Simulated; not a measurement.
An input and the part of its output that reports the observables at the nuclei.

The cell is a COD entry, relaxed with PBE at fixed cell and then changed (volume scaled by 0.94, ions relaxed).

```yaml
crystal:
  lattice:
    - [5.4445395922, 0.0, 0.0]
    - [0.0, 5.4445395922, 0.0]
    - [0.0, 0.0, 3.6685499771]
  atoms:
    - { symbol: W, position: [0.5, 0.0, 0.9934810674] }
    - { symbol: W, position: [0.0, 0.5, 0.0065189326] }
    - { symbol: O, position: [0.5, 0.0, 0.4988933529] }
    - { symbol: O, position: [0.0, 0.5, 0.5011066471] }
    - { symbol: O, position: [0.25, 0.75, 0.0] }
    - { symbol: O, position: [0.75, 0.75, 0.0] }
    - { symbol: O, position: [0.75, 0.25, 0.0] }
    - { symbol: O, position: [0.25, 0.25, 0.0] }
kpoints:
  mp_grid: { grid: [6, 6, 8] }
scf:
  occupations: { method: fermi_dirac, width: 0.02 }
hamiltonian:
  xc: pbe
  pseudopotentials: { kind: paw }
output:
  forces: true
  stress: true
  populations: true
  efg: { quadrupole_moments_barn: { O: -0.02558 }, contact_densities: true }
  write_density: true
  write_potential: true
  elf: true
  volumetric_format: npy
relax:
  f_tol: 0.02
  max_steps: 60
```

```sh
dft run input.yaml --threads 1 --pin off --max-ram 3072MiB --backend cpu --events-out ev --progress --plain --runs-dir out
```

The run relaxes the ions first, and the block belongs to the relaxed positions.

Of the output, the block on the nuclei alone is shown; the set-up, the SCF iterations, energies, forces and stress are cut. One atom of each set with nearly equal values is shown.

```
--- PAW observables at the nuclei: V_zz in 10²¹ V/m², potentials from the cell's mean, atoms counted from 1 ---
  atom   1  W  V_zz =   -30.580717   η = 0.0000   by run symmetry: allowed
            electrostatic potential = -14799.937718 V   contact ρ = 8822142.873545 e/Å³
  atom   3  O  V_zz =    +0.954504   η = 0.0000   by run symmetry: allowed   C_q = -0.5904 MHz
            electrostatic potential = -623.399601 V   contact ρ = 2157.431378 e/Å³
  atom   5  O  V_zz =    +3.841960   η = 0.2797   by run symmetry: allowed   C_q = -2.3763 MHz
            electrostatic potential = -623.567000 V   contact ρ = 2157.281207 e/Å³
```

The relaxation (5 steps) took 25 s of wall time (25 s of CPU time) and 0.58 GiB at its peak, on 1 thread of Intel Xeon 6975P-C (Granite Rapids) (x86_64; 16 cores open to the job, memory cap 3.0 GiB, no GPU), a shared host with a load of 0.2 a core.

Without spin–orbit coupling the gradients at and beside W can be off by some per cent, at some sites by more. With a gap of 0.5 eV on this mesh, small gradients can still move by 0.1 × 10²¹ V/m² or more as the k-mesh gets denser. At this changed cell the PBE pressure is 9 GPa. The database positions were far from equilibrium, so the relaxed structure may not be the compound's real one.
